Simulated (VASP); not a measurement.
# Au: convergence, density of states

Au, Fm-3m (no. 225), 1 atom in the cell. TPSS; PAW potentials Au (PBE set). VASP 6.6.1.

Wanted: density of states by 0.5 eV bins within 4 %; centre of the states within 12 eV below the valence top within 0.01 eV; states at the Fermi level within 4 %.

What the run is for: density of states.

Caution: the series after EDIFF ran at its loose choice, so their scatter is partly unfinished convergence.

Centre of the states within 12 eV below the valence top: counted from the Fermi level.

POSCAR:
```
Au
1.0
    0.0000000000      2.0350000000      2.0350000000
    2.0350000000      0.0000000000      2.0350000000
    2.0350000000      2.0350000000      0.0000000000
Au
1
Direct
    0.0000000000      0.0000000000      0.0000000000
```

The series start from Plane-wave cutoff (eV): 260; k-point mesh: 15 × 15 × 15; Energy points (NEDOS): 2001; Occupations for the DOS: ISMEAR=-5; Electronic threshold (eV): 1e-6; Precision mode (PREC): Accurate. Each series keeps the choices made before it, and each single choice may use up half of a tolerance.

## Plane-wave cutoff (eV)

| Plane-wave cutoff (eV) | Density of states by 0.5 eV bins, largest deviation against the largest value | Centre of the states within 12 eV below the valence top (eV) | States at the Fermi level (states/eV/atom) | SCF iterations |
|---|---|---|---|---|
| 180 | 10 % | -4.416 | 0.2799 | 17 |
| 230 | 0.76 % | -4.400 | 0.2833 | 19 |
| 260 | 1.5 % | -4.395 | 0.2845 | 19 |
| 300 | 1.3 % | -4.397 | 0.2844 | 19 |
| 370 | 1.3 % | -4.401 | 0.2841 | 16 |
| 460 (reference) | 0 % | -4.398 | 0.2839 | 18 |

Chosen: 230, the loosest value from which every tighter one stays within half of the tolerance.

## k-point mesh

| k-point mesh | Density of states by 0.5 eV bins, largest deviation against the largest value | Centre of the states within 12 eV below the valence top (eV) | States at the Fermi level (states/eV/atom) | SCF iterations |
|---|---|---|---|---|
| 6 × 6 × 6 | 22 % | -4.483 | 0.3299 | 18 |
| 8 × 8 × 8 | 31 % | -4.436 | 0.2857 | 20 |
| 10 × 10 × 10 | 12 % | -4.423 | 0.2753 | 25 |
| 13 × 13 × 13 | 11 % | -4.414 | 0.2849 | 21 |
| 15 × 15 × 15 | 6 % | -4.400 | 0.2833 | 19 |
| 18 × 18 × 18 | 4 % | -4.395 | 0.2757 | 23 |
| 23 × 23 × 23 | 1.8 % | -4.383 | 0.2786 | 21 |
| 27 × 27 × 27 | 2.1 % | -4.375 | 0.2765 | 21 |
| 34 × 34 × 34 (reference) | 0 % | -4.383 | 0.2761 | 21 |

Chosen: 34 × 34 × 34; the next looser run is off by more than half of the tolerance, so convergence isn't shown beyond this value.

## Energy points (NEDOS)

| Energy points (NEDOS) | Density of states by 0.5 eV bins, largest deviation against the largest value | Centre of the states within 12 eV below the valence top (eV) | States at the Fermi level (states/eV/atom) | SCF iterations |
|---|---|---|---|---|
| 301 | 27 % | -4.394 | 0.2761 | 21 |
| 501 | 12 % | -4.356 | 0.276 | 21 |
| 1001 | 2.5 % | -4.380 | 0.2761 | 21 |
| 2001 | 0.61 % | -4.383 | 0.2761 | 21 |
| 4001 (reference) | 0 % | -4.382 | 0.2761 | 21 |

Chosen: 2001.

## Occupations for the DOS

| Occupations for the DOS | Density of states by 0.5 eV bins, largest deviation against the largest value | Centre of the states within 12 eV below the valence top (eV) | States at the Fermi level (states/eV/atom) | SCF iterations |
|---|---|---|---|---|
| ISMEAR=-5 | 0 % | -4.383 | 0.2761 | 21 |
| ISMEAR=-4 | 0.13 % | -4.383 | 0.276 | 19 |
| ISMEAR=0 SIGMA=0.05 | 4.6 % | -4.368 | 0.2149 | 19 |
| ISMEAR=0 SIGMA=0.1 | 4.9 % | -4.371 | 0.2255 | 19 |
| ISMEAR=-15 SIGMA=0.025 | 0.0038 % | -4.383 | 0.2761 | 21 |
| ISMEAR=1 SIGMA=0.1 | 4 % | -4.371 | 0.2073 | 19 |

Chosen: ISMEAR=-5.

## Electronic threshold (eV)

| Electronic threshold (eV) | Density of states by 0.5 eV bins, largest deviation against the largest value | Centre of the states within 12 eV below the valence top (eV) | States at the Fermi level (states/eV/atom) | SCF iterations |
|---|---|---|---|---|
| 0.001 | 2.4 % | -4.376 | 0.2769 | 12 |
| 0.0001 | 1.4 % | -4.380 | 0.2765 | 13 |
| 1e-5 | 0.4 % | -4.383 | 0.2759 | 17 |
| 1e-6 (reference) | 0 % | -4.383 | 0.2761 | 21 |

Chosen: 0.0001.

## Precision mode (PREC)

| Precision mode (PREC) | Density of states by 0.5 eV bins, largest deviation against the largest value | Centre of the states within 12 eV below the valence top (eV) | States at the Fermi level (states/eV/atom) | SCF iterations |
|---|---|---|---|---|
| Normal | 1.3 % | -4.380 | 0.2761 | 15 |
| Accurate (reference) | 0 % | -4.380 | 0.2765 | 13 |

Chosen: Normal.

## All choices together

| Input | Density of states by 0.5 eV bins, largest deviation against the largest value | Centre of the states within 12 eV below the valence top (eV) | States at the Fermi level (states/eV/atom) |
|---|---|---|---|
| the program's defaults in the DOS step but for cutoff and precision (naive) | 35 % | -4.248 | 0.9444 |
| chosen settings | 0.35 % | -4.380 | 0.2761 |
| reference settings throughout | 0 % | -4.378 | 0.2767 |

The chosen settings stay within the tolerance of the reference run, but the reference itself isn't shown to be converged in: k-point mesh.

## The input

INCAR:
```
METAGGA = TPSS
ISMEAR = -5
LWAVE = False
LCHARG = False
NBANDS = 20
PREC = Normal
LASPH = True
LREAL = False
ALGO = Normal
EDIFF = 1E-4
NELM = 120
GGA_COMPAT = False
ENCUT = 230
LMIXTAU = True
LMAXMIX = 4
NEDOS = 2001
LORBIT = 11
```

KPOINTS:
```
Automatic mesh
0
Gamma
  34 34 34
  0 0 0
```

Commands:
```
cat potpaw_PBE.64/Au/POTCAR > POTCAR
mpirun -np 1 vasp_std > vasp.out
```

Limits: Spin-orbit coupling is off, though it shifts bands of the heavy elements by a tenth of an eV or more.

The chosen input took VASP 6.6.1 105 s on 1 core (Intel Xeon Platinum 8488C (Sapphire Rapids)), a shared host.

## An input that fails: tetrahedra on too few k points

VASP's message: IBZKPT: tetrahedron method fails for NKPT<4. NKPT = 1.

k mesh: 15 × 15 × 15 becomes 1 × 1 × 1.

Changes against the starting input:
```
- NELM = 120
+ NELM = 61
```
